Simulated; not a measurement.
(B,Ga)Sb: orderings on the zincblende lattice

Small ordered supercells, each relaxed with r2SCAN; x is the share of Ga. They stand for particular orderings, not for the random alloy. Computed values alone, no measurements; non-magnetic cells, some hypothetical.

- GaB3Sb4 (Amm2, 8 atoms): the symmetry is Amm2 (No. 38, orthorhombic); conventional cell a = 3.858 Å, b = 7.771 Å, c = 11.018 Å, 20.65 Å³ an atom. Around B lie 4 Sb at 2.32–2.38 Å; around B lie 4 Sb at 2.27–2.40 Å; around Ga lie 4 Sb at 2.49–2.51 Å; around Sb lie 4 B at 2.38–2.40 Å; around Sb lie 3 B at 2.32 Å and 1 Ga at 2.51 Å; around Sb lie 2 B at 2.27 Å and 2 Ga at 2.49 Å.
- GaB3Sb4 (P-43m, 8 atoms): the symmetry is P-43m (No. 215, cubic); conventional cell a = 5.480 Å, 20.57 Å³ an atom. B has 4 Sb at 2.33 Å; Sb has 3 B at 2.33 Å and 1 Ga at 2.51 Å; Ga has 4 Sb at 2.51 Å.
- GaB2Sb3 (P3m1, 6 atoms): the symmetry is P3m1 (No. 156, trigonal); a = 3.906 Å, c = 9.726 Å in the conventional setting, 21.42 Å³ an atom. B is surrounded by 4 Sb at 2.28–2.36 Å; B is surrounded by 4 Sb at 2.28–2.37 Å; Ga is surrounded by 4 Sb at 2.51–2.62 Å; Sb is surrounded by 4 B at 2.28–2.36 Å; Sb is surrounded by 3 B at 2.37 Å and 1 Ga at 2.62 Å; Sb is surrounded by 1 B at 2.28 Å and 3 Ga at 2.51 Å.
- GaBSb2 (Cm, 8 atoms): the symmetry is Cm (No. 8, monoclinic); conventional cell a = 13.245 Å, b = 3.997 Å, c = 7.044 Å, β = 99.5°, 22.99 Å³ an atom. B is surrounded by 4 Sb at 2.30–2.37 Å; Ga is surrounded by 4 Sb at 2.59–2.63 Å; B is surrounded by 4 Sb at 2.29–2.37 Å; Ga is surrounded by 4 Sb at 2.58–2.64 Å; Sb is surrounded by 2 B at 2.37 Å and 2 Ga at 2.62–2.63 Å; Sb is surrounded by 2 B at 2.31 Å and 2 Ga at 2.59 Å; Sb is surrounded by 3 B at 2.30–2.37 Å and 1 Ga at 2.64 Å; Sb is surrounded by 1 B at 2.29 Å and 3 Ga at 2.58–2.61 Å.
- GaBSb2 (Pmn2_1, 8 atoms): the symmetry is Pmn2_1 (No. 31, orthorhombic); a = 3.996 Å, b = 8.102 Å, c = 5.675 Å in the conventional setting, 22.97 Å³ an atom. B has 4 Sb at 2.29–2.37 Å; Sb has 3 B at 2.30–2.37 Å and 1 Ga at 2.64 Å; Ga has 4 Sb at 2.58–2.64 Å; Sb has 1 B at 2.29 Å and 3 Ga at 2.58–2.63 Å.
- Ga3BSb4 (R3m, 8 atoms): it is trigonal, R3m (No. 160); a = 4.191 Å, c = 41.231 Å in the conventional setting, 26.13 Å³ an atom. B is surrounded by 4 Sb at 2.29–2.51 Å; Ga is surrounded by 4 Sb at 2.60–2.64 Å; Ga is surrounded by 4 Sb at 2.60–2.63 Å; Sb is surrounded by 3 B at 2.51 Å and 1 Ga at 2.64 Å; Sb is surrounded by 4 Ga at 2.60–2.64 Å; Sb is surrounded by 4 Ga at 2.60–2.63 Å; Sb is surrounded by 1 B at 2.29 Å and 3 Ga at 2.60 Å.
- Ga3BSb4 (Pmm2, 8 atoms): the symmetry is Pmm2 (No. 25, orthorhombic); a = 4.166 Å, b = 8.365 Å, c = 5.934 Å in the conventional setting, 25.85 Å³ an atom. Around B lie 4 Sb at 2.31–2.43 Å; around Sb lie 2 B at 2.43 Å and 2 Ga at 2.63 Å; around Ga lie 4 Sb at 2.61–2.63 Å; around Sb lie 1 B at 2.31 Å and 3 Ga at 2.62–2.69 Å; around Ga lie 4 Sb at 2.62–2.69 Å; around Sb lie 4 Ga at 2.61–2.62 Å.

d is direct, i indirect.

| cell | x | volume (Å³/atom) | gap, PBE (eV) | gap, r2SCAN (eV) | gap, HSE06 (eV) |
| --- | --- | --- | --- | --- | --- |
| GaB3Sb4 (Amm2, 8 atoms) | 0.250 | 20.65 | none (overlap 0.07) | 0.05 i (Γ → T) | 0.42 i (Γ → T) |
| GaB3Sb4 (P-43m, 8 atoms) | 0.250 | 20.57 | none (overlap 0.07) | 0 | 0.24 d (Γ) |
| GaB2Sb3 (P3m1, 6 atoms) | 0.333 | 21.42 | none (overlap 0.12) | 0.01 i (Γ → M) | 0.32 i (Γ → M) |
| GaBSb2 (Cm, 8 atoms) | 0.500 | 22.99 | 0.14 d (Γ) | 0.31 i (Γ → Y₂) | 0.67 i (Γ → L₂) |
| GaBSb2 (Pmn2_1, 8 atoms) | 0.500 | 22.97 | 0.13 i (Γ → Γ–Z (0.30)) | 0.29 i (Γ → Γ–Z (0.30)) | 0.65 i (Γ → Γ–Z (0.30)) |
| Ga3BSb4 (R3m, 8 atoms) | 0.750 | 26.13 | none (overlap 0.21) | none (overlap 0.22) | – |
| Ga3BSb4 (Pmm2, 8 atoms) | 0.750 | 25.85 | none (overlap 0.01) | 0.18 i (Γ → Z) | 0.56 i (Γ → Z) |

Question: Which of the orderings at x = 0.250 has the lowest r2SCAN energy?

Answer: GaB3Sb4 (P-43m, 8 atoms); above it GaB3Sb4 (Amm2, 8 atoms) by 9 meV an atom.

Question: Which of the orderings at x = 0.750 has the lowest r2SCAN energy?

Answer: Ga3BSb4 (Pmm2, 8 atoms); above it Ga3BSb4 (R3m, 8 atoms) by 39 meV an atom.

Spin-orbit coupling is left out, which matters wherever the heavy atoms make up the band edges.

Overlapping bands make a metal at that level, for which these meshes are coarse; small forces, stresses and energy differences are uncertain. A small overlap in a semilocal functional can be an artefact that a hybrid or GW lifts.

Where an edge lies off the special points, it is a point of the mesh or the k point where a search put PBE's edge or least direct gap, reused for the other functionals, whose own edges may lie a little apart.

The meshes of the hybrids are coarse, so their gaps aren't converged to the digits shown.

Wall times with 6 to 8 atoms in the input: r2SCAN single point (7 runs), 8.3 to 77 s each; PBE band structure (7 runs), 8.9 to 52 s each; PBE relaxation (6 runs), 9 s to 2.7 min each; r2SCAN relaxation (7 runs), 21 s to 4.2 min each; HSE06 single point (6 runs), 96 s to 9.5 min each. They ran on 4 threads of various AMD EPYC, Arm Neoverse and Intel Xeon processors. Launch command: `dft run input.yaml --threads 4 --pin off --max-ram 6451MiB --backend cpu --events-out ev --progress --plain --runs-dir out`. The times give a sense of scale, and aren't a controlled comparison. The hosts were shared, and the program was a development build.
